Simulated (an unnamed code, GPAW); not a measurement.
# LiBr with GLLB-SC from a Python script

These are simulated results from GPAW 26.7.0, not measurements. The cell was built from a prototype and was relaxed with r2SCAN in plane waves (unnamed code). Not every such cell is a known phase. All runs are without spin polarisation.

It is hexagonal, P6_3mc (No. 186); conventional cell a = 4.158 Å, c = 6.687 Å, 25.03 Å³ an atom. Li is surrounded by 4 Br at 2.53–2.54 Å; Br is surrounded by 4 Li at 2.53–2.54 Å.

GLLB-SC is a model potential. Its fundamental gap is the Kohn-Sham gap plus a derivative discontinuity, which the script evaluates at the band edges among the listed k points. Its total energy isn't variational and serves nothing here.

The script, run.py:

```python
import json
from ase import Atoms
from gpaw import GPAW, PW, FermiDirac

atoms = Atoms(['Li', 'Li', 'Br', 'Br'],
              cell=[[4.157748, 0.0, 0.0], [-2.078874, 3.600715, -0.0], [0.0, -0.0, 6.686673]],
              scaled_positions=[[0.333333, 0.666667, -0.002269], [0.666667, 0.333333, 0.497731], [0.333333, 0.666667, 0.377269], [0.666667, 0.333333, 0.877269]],
              pbc=True)
calc = GPAW(mode=PW(400), xc='GLLBSC', kpts={'size': (6, 6, 4), 'gamma': True},
            occupations=FermiDirac(0.02), maxiter=100, legacy_gpaw=True, txt='gpaw.txt')
atoms.calc = calc
res = {'energy': atoms.get_potential_energy(force_consistent=True)}
res['electrons'] = calc.get_number_of_electrons()
res['k'] = calc.get_ibz_k_points().tolist()
res['levels'] = [calc.get_eigenvalues(kpt=i).tolist() for i in range(len(res['k']))]
points = [[0.0, 0.0, 0.0], [0.5, 0.0, 0.0], [0.333333, 0.333333, 0.0], [0.0, 0.0, 0.5], [0.5, 0.0, 0.5], [0.333333, 0.333333, 0.5]]
bands = calc.fixed_density(kpts=points, symmetry='off', nbands=round(res['electrons']) // 2 + 6, convergence={'bands': -2}, txt='bands.txt')
res['points'] = [bands.get_eigenvalues(kpt=i).tolist() for i in range(len(points))]
homo, lumo = bands.get_homo_lumo()
potential = calc.hamiltonian.xc.response.calculate_discontinuity_potential(homo, lumo)
res['discontinuity'] = bands.hamiltonian.xc.response.calculate_discontinuity(potential)
json.dump(res, open('results.json', 'w'))
print('free energy (eV):', round(res['energy'], 5))
```

Command: `python run.py`.

The log gpaw.txt, trimmed of paths, versions and times, then the last line on the terminal. An iter line gives the energy in eV and the logarithms of the changes of orbitals (plane waves alone) and density (c: converged):

```
___ ___ ___ _ _ _
 |   |   |_  | | | |

 | | | | | . | | | |

 |__ |  _|___|_____|  26.7.0
 |___|_|

Input parameters:
  kpts: {gamma: True,
         size: (6, 6, 4)}
  maxiter: 100
  mode: {ecut: 400.0,
         name: pw}
  occupations: {fixmagmom: False,
                name: fermi-dirac,
                width: 0.02}
  xc: GLLBSC

System changes: positions, numbers, cell, pbc, initial_charges, initial_magmoms

Initialize ...

species:
  Li:
    name:    Lithium
    Z:       3.0
    valence: 1
    core:    2
    charge:  0.0  # [|e|]
    compensation charges:
      type: gauss
      rc: 0.33  # [Å]
      lmax: 2
    cutoffs:
      filter: 1.91  # [Å]
      core: 2.55  # [Å]
    projectors
    | kind |    occ | energy [eV] | rcut [Å] |

    |------|--------|-------------|----------|

    |   2s |  1.000 |      -4.279 |    1.058 |

    |   2p |  0.000 |      -2.495 |    1.058 |

    |    s |        |      22.932 |    1.058 |

    Using partial waves for Li as LCAO basis

  Br:
    name:    Bromine
    Z:       35.0
    valence: 7
    core:    28
    charge:  0.0  # [|e|]
    compensation charges:
      type: gauss
      rc: 0.35  # [Å]
      lmax: 2
    cutoffs:
      filter: 1.98  # [Å]
      core: 2.38  # [Å]
    projectors
    | kind |    occ | energy [eV] | rcut [Å] |

    |------|--------|-------------|----------|

    |   4s |  2.000 |     -23.401 |    1.111 |

    |   4p |  5.000 |     -11.410 |    1.111 |

    |    s |        |       3.810 |    1.111 |

    |    p |        |      15.801 |    1.111 |

    |    d |        |       0.000 |    1.111 |

    Using partial waves for Br as LCAO basis

Reference energy: -142111.091696  # eV

Spin-paired calculation

Convergence criteria:
 Maximum [total energy] change in last 3 cyles: 0.0005 eV / valence electron
 Maximum integral of absolute [dens]ity change: 0.0001 electrons / valence electron
 Maximum integral of absolute [eigenst]ate change: 4e-08 eV^2 / valence electron
 Maximum number of scf [iter]ations: 100
 (Square brackets indicate name in SCF output, whereas a 'c' in
 the SCF output indicates the quantity has converged.)

Symmetries present (total): 1

  ( 1  0  0)
  ( 0  1  0)
  ( 0  0  1)

144 k-points: 6 x 6 x 4 Monkhorst-Pack grid + [1/12,1/12,1/8]
76 k-points in the irreducible part of the Brillouin zone
       k-points in crystal coordinates                weights
   0:     0.00000000    0.00000000    0.00000000          1/144
   1:     0.00000000    0.00000000    0.25000000          2/144
   2:     0.00000000    0.00000000    0.50000000          1/144
   3:     0.00000000    0.16666667   -0.25000000          2/144
   4:     0.00000000    0.16666667    0.00000000          2/144
   5:     0.00000000    0.16666667    0.25000000          2/144
   6:     0.00000000    0.16666667    0.50000000          2/144
   7:     0.00000000    0.33333333   -0.25000000          2/144
   8:     0.00000000    0.33333333    0.00000000          2/144
   9:     0.00000000    0.33333333    0.25000000          2/144
          ...
  75:     0.50000000    0.50000000    0.50000000          1/144

Wave functions: Plane wave expansion
  Cutoff energy: 400.000 eV
  Number of coefficients (min, max): 1791, 1842
  Pulay-stress correction: 0.000000 eV/Ang^3 (de/decut=0.000000)
  Using FFTW library
  ScaLapack parameters: grid=1x1, blocksize=None
  Wavefunction extrapolation:
    Improved wavefunction reuse through dual PAW basis

Occupation numbers: Fermi-Dirac:
  width: 0.0200  # eV

Eigensolver
   Davidson(niter=2)

Densities:
  Coarse grid: 20*20*32 grid
  Fine grid: 40*40*64 grid
  Total Charge: 0.000000

Density mixing:
  Method: separate
  Backend: msr1
  Linear mixing parameter: 0.05
  old densities: 10
  Width of damping distribution: 1.1
  Damping of long wavelength oscillations: 20

Hamiltonian:
  XC and Coulomb potentials evaluated on a 40*40*64 grid
  Using the GLLBSC Exchange-Correlation functional
  External potential:
    NoExternalPotential

XC parameters: GLLBSC functional being used consists of
  -----------------------------------------------------------------------
  | Weight | Module     | Description                                   |

  -----------------------------------------------------------------------
  |  1.000 | SCREENING  | GGA_X_PBE_SOL with 2 nearest neighbor stencil |

  |  1.000 | RESPONSE   | eps=0.0500 eV                                 |

  |  1.000 | XC         | GGA_C_PBE_SOL with 2 nearest neighbor stencil |

  -----------------------------------------------------------------------

Total number of cores used: 1

Number of atoms: 4
Number of atomic orbitals: 16
Number of bands in calculation: 14
Number of valence electrons: 16
Bands to converge: occupied

... initialized

Initializing position-dependent things.

Density initialized from atomic densities
Creating initial wave functions:
  14 bands from LCAO basis set
Positions:
   0 Li    -0.000002    2.400478   -0.015172    ( 0.0000,  0.0000,  0.0000)
   1 Li     2.078876    1.200237    3.328164    ( 0.0000,  0.0000,  0.0000)
   2 Br    -0.000002    2.400478    2.522674    ( 0.0000,  0.0000,  0.0000)
   3 Br     2.078876    1.200237    5.866011    ( 0.0000,  0.0000,  0.0000)

Unit cell:
           periodic     x           y           z      points  spacing
  1. axis:    yes    4.157748    0.000000    0.000000    20     0.1800
  2. axis:    yes   -2.078874    3.600715   -0.000000    20     0.1800
  3. axis:    yes    0.000000   -0.000000    6.686673    32     0.2090

  Lengths:   4.157748   4.157748   6.686673
  Angles:   90.000000  90.000000 120.000003

Effective grid spacing dv^(1/3) = 0.1985

iter:   1   -12.839988
iter:   2   -14.012501   -1.67  -1.12
iter:   3   -13.774028   -2.86  -1.04
iter:   4   -13.569878   -1.91  -1.20
iter:   5   -13.718050   -2.39  -1.53
iter:   6   -13.831693   -3.51  -1.45
iter:   7   -13.770225   -3.88  -1.36
iter:   8   -13.744064   -2.96  -1.45
iter:   9   -13.737118   -3.83  -1.86
iter:  10   -13.710333   -3.78  -2.03
iter:  11   -13.720302   -4.57  -2.64
iter:  12   -13.718499   -6.08  -3.39
iter:  13   -13.717198c  -6.78  -3.87
iter:  14   -13.718214c  -7.52c -3.73
iter:  15   -13.718349c  -8.38c -4.71c

Converged after 15 iterations.

Energy contributions relative to reference atoms: (reference = -142111.091696)

Kinetic:        +51.552275
Potential:      -49.090743
External:        +0.000000
XC:             -16.271777
Entropy (-ST):   -0.000000
Local:           +0.091896
SIC:             +0.000000
--------------------------
Free energy:    -13.718349
Extrapolated:   -13.718349

GLLBSC response reference energy: -3.05861 eV (from HOMO)

Showing only first 2 kpts
 Kpt  Band  Eigenvalues  Occupancy
  0     6     -3.11438    2.00000
  0     7     -3.05889    2.00000
  0     8      2.68690    0.00000
  0     9      4.60787    0.00000

  1     6     -3.16037    2.00000
  1     7     -3.16036    2.00000
  1     8      3.12649    0.00000
  1     9      4.49779    0.00000

Fermi level: -1.92769

Gap: 5.746 eV
Transition (v -> c):
  (s=0, k=0, n=7, [0.00, 0.00, 0.00]) -> (s=0, k=0, n=8, [0.00, 0.00, 0.00])
No difference between direct/indirect transitions

free energy (eV): -13.71835
```

The gap in the log is over the mesh alone; results.json adds the listed points. GLLB-SC gives a gap of 8.51 eV (5.746 eV Kohn-Sham over the listed points plus 2.769 eV discontinuity). On the same cell, plane-wave PBE (unnamed code, 12×12×4 k points and the special points) gives a gap of 4.97 eV and r2SCAN a gap of 5.64 eV; on shared hosts these took about 9.5 and 20 core-seconds on the 4-atom cell. Semilocal gaps usually lie below measured ones.

The runs are scalar-relativistic, without spin-orbit coupling.
